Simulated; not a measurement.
**Cu started on a C site in zincblende SiC, 64 atoms, charge +1**

A calculation with the program (PAW, plane waves); the settings stand in the input.

Input:

```yaml
crystal:
  lattice:
    - [8.713706, 0.000000, 0.000000]
    - [0.000000, 8.713706, 0.000000]
    - [0.000000, 0.000000, 8.713706]
  atoms:
    - { symbol: Si, position: [0.003598, 0.993302, 0.998862] }
    - { symbol: Si, position: [0.014592, 0.010691, 0.500446] }
    - { symbol: Si, position: [0.004903, 0.497822, 0.995740] }
    - { symbol: Si, position: [0.998537, 0.502665, 0.498583] }
    - { symbol: Si, position: [0.491488, 0.991800, 0.996511] }
    - { symbol: Si, position: [0.499213, 0.997528, 0.501804] }
    - { symbol: Si, position: [0.497652, 0.496813, 0.995076] }
    - { symbol: Si, position: [0.492869, 0.511555, 0.511065] }
    - { symbol: Si, position: [0.239043, 0.246889, 0.995270] }
    - { symbol: Si, position: [0.248604, 0.250097, 0.492011] }
    - { symbol: Si, position: [0.257132, 0.755264, 0.012526] }
    - { symbol: Si, position: [0.262719, 0.758828, 0.492965] }
    - { symbol: Si, position: [0.758302, 0.256534, 0.009484] }
    - { symbol: Si, position: [0.763011, 0.261484, 0.501658] }
    - { symbol: Si, position: [0.754814, 0.743405, 0.995072] }
    - { symbol: Si, position: [0.742606, 0.767200, 0.510140] }
    - { symbol: Si, position: [0.253182, 0.001061, 0.261417] }
    - { symbol: Si, position: [0.243482, 0.002785, 0.743024] }
    - { symbol: Si, position: [0.260028, 0.497094, 0.246560] }
    - { symbol: Si, position: [0.251344, 0.490113, 0.748896] }
    - { symbol: Si, position: [0.744237, 0.015600, 0.249449] }
    - { symbol: Si, position: [0.745694, 0.006998, 0.763501] }
    - { symbol: Si, position: [0.737049, 0.507291, 0.253349] }
    - { symbol: Si, position: [0.752951, 0.501026, 0.741945] }
    - { symbol: Si, position: [0.002529, 0.246902, 0.250064] }
    - { symbol: Si, position: [0.000860, 0.261203, 0.752879] }
    - { symbol: Si, position: [0.000965, 0.755986, 0.262388] }
    - { symbol: Si, position: [0.980745, 0.744831, 0.766780] }
    - { symbol: Si, position: [0.512298, 0.252952, 0.250153] }
    - { symbol: Si, position: [0.491410, 0.261155, 0.755644] }
    - { symbol: Si, position: [0.500014, 0.731545, 0.258704] }
    - { symbol: Si, position: [0.492139, 0.739901, 0.742026] }
    - { symbol: C, position: [0.124511, 0.132859, 0.131382] }
    - { symbol: C, position: [0.113808, 0.128768, 0.613275] }
    - { symbol: C, position: [0.120368, 0.630472, 0.128165] }
    - { symbol: C, position: [0.123240, 0.632709, 0.634465] }
    - { symbol: C, position: [0.623444, 0.131759, 0.122675] }
    - { symbol: C, position: [0.623145, 0.133182, 0.631288] }
    - { symbol: C, position: [0.633379, 0.630000, 0.135836] }
    - { symbol: C, position: [0.364677, 0.386493, 0.141754] }
    - { symbol: C, position: [0.364125, 0.365722, 0.632391] }
    - { symbol: C, position: [0.369016, 0.872236, 0.134885] }
    - { symbol: C, position: [0.370512, 0.872335, 0.632127] }
    - { symbol: C, position: [0.887129, 0.381896, 0.127295] }
    - { symbol: C, position: [0.880004, 0.363922, 0.634824] }
    - { symbol: C, position: [0.874212, 0.874795, 0.132174] }
    - { symbol: C, position: [0.872441, 0.863184, 0.633487] }
    - { symbol: C, position: [0.370233, 0.134226, 0.377693] }
    - { symbol: C, position: [0.387803, 0.140817, 0.879103] }
    - { symbol: C, position: [0.381108, 0.629577, 0.382945] }
    - { symbol: C, position: [0.380698, 0.620471, 0.870454] }
    - { symbol: C, position: [0.874483, 0.124368, 0.374878] }
    - { symbol: C, position: [0.885369, 0.124628, 0.875556] }
    - { symbol: C, position: [0.871981, 0.620275, 0.364237] }
    - { symbol: C, position: [0.865945, 0.621016, 0.869261] }
    - { symbol: C, position: [0.129683, 0.377256, 0.387738] }
    - { symbol: C, position: [0.125138, 0.385398, 0.874611] }
    - { symbol: C, position: [0.129788, 0.877221, 0.361486] }
    - { symbol: C, position: [0.129079, 0.880167, 0.861653] }
    - { symbol: C, position: [0.624238, 0.378300, 0.373104] }
    - { symbol: C, position: [0.620058, 0.384729, 0.866841] }
    - { symbol: C, position: [0.630836, 0.869917, 0.366437] }
    - { symbol: C, position: [0.619890, 0.878561, 0.874993] }
    - { symbol: Cu, position: [0.610650, 0.635617, 0.637348] }
  symmetry: { detect: false }
kpoints:
  mp_grid: { grid: [1, 1, 1], shift: [0.25, 0.25, 0.25] }
basis: { ecutwfc: 550 }
hamiltonian:
  xc: pbesol
total_charge: 1
scf:
  occupations: { method: fermi_dirac, width: 0.01 }
  max_iter: 4
output:
  forces: true
  eigenvalues: true
  stress: true
```

Command:

```sh
dft run in.yaml --threads 7 --pin off --max-ram 13300MiB --runs-dir r --events-out ev --progress --plain
```

The end of the output:

```
PAW frozen core: C, regenerated for the run's functional, and the local potential with it (the file was generated under x = pbe(κ = 0.804, μ = 0.2195149727645171), c = pbe(β = 0.06672455060314922))
PAW frozen core: Cu, regenerated for the run's functional, and the local potential with it (the file was generated under x = pbe(κ = 0.804, μ = 0.2195149727645171), c = pbe(β = 0.06672455060314922))
PAW one-centre angular grid: Si, 110 points (default); XC on 64 Gauss nodes
PAW one-centre angular grid: C, 110 points (default); XC on 64 Gauss nodes
PAW one-centre angular grid: Cu, 590 points (default); XC on 64 Gauss nodes
Initial density: superposition of atomic densities (neutral atoms scaled as one to the charged cell's electrons: chi_scale 0, normalization atom), corrected by the library's trained network
Initial wavefunctions: pseudopotential atomic-orbital guess
Functional: x = pbesol(κ = 0.804, μ = 0.12345679012345678), c = pbesol(β = 0.046)
SCF iter   1: F=—  HF=-34130.078729 eV  |F-HF|=—  |Δ(HF+E_count)|=         —  Δρ=1.91e-2  dr2=2.50e0  ethr=1.77e-3  ⟨swp⟩=6.0  Hψ=917  notcnv=0  defer=30
preconditioner: auto → Resta (q_TF=auto, 2.350 Å⁻¹)  ε∞=5.0  [insulator: Δε(μ)=0.286 eV  Ē_g=11.658 eV  σ=0.010 eV  W_gap=1.00  n_scr=146 (ndim 8)  ℏωp=23.4 eV  f_vac=0.000  D(μ)=0.00/eV (n_scr^D=0)  ε∞_Penn≈5.0]
SCF iter   2: F=—  HF=-34129.649168 eV  |F-HF|=—  |Δ(HF+E_count)|=   4.30e-1  Δρ=6.34e-3  dr2=3.51e-1  ethr=9.25e-4  ⟨swp⟩=10.0  Hψ=1679  notcnv=0
SCF iter   3: F=—  HF=-34129.539529 eV  |F-HF|=—  |Δ(HF+E_count)|=   1.10e-1  Δρ=4.85e-3  dr2=1.54e-1  ethr=1.30e-4  ⟨swp⟩=8.0  Hψ=1417  notcnv=0
SCF iter   4: F=—  HF=-34129.522253 eV  |F-HF|=—  |Δ(HF+E_count)|=   1.73e-2  Δρ=5.44e-3  dr2=3.04e-1  ethr=5.70e-5  ⟨swp⟩=8.0  Hψ=1329  notcnv=0
Error: did not converge after 4 iterations: dr2 = 3.04e-1 (threshold 1.00e-7), under the density mixer `msr1`, which `scf.mixing.algorithm: auto` chose by the deck's other keys (type `scf.mixing.algorithm: msr1` to keep it); raise `scf.max_iter`, which need not help a stalled SCF, or adjust the mixing (`scf.mixing`) or, under a smearing, its width (`scf.occupations.width`, in either direction: ano
```

The run did not converge.

Cost: the PBEsol single point behind this (64 atoms in its input) lasted 7.2 s of wall time on 7 threads of Arm Neoverse V2. The host was shared with other jobs. The program was a development build.
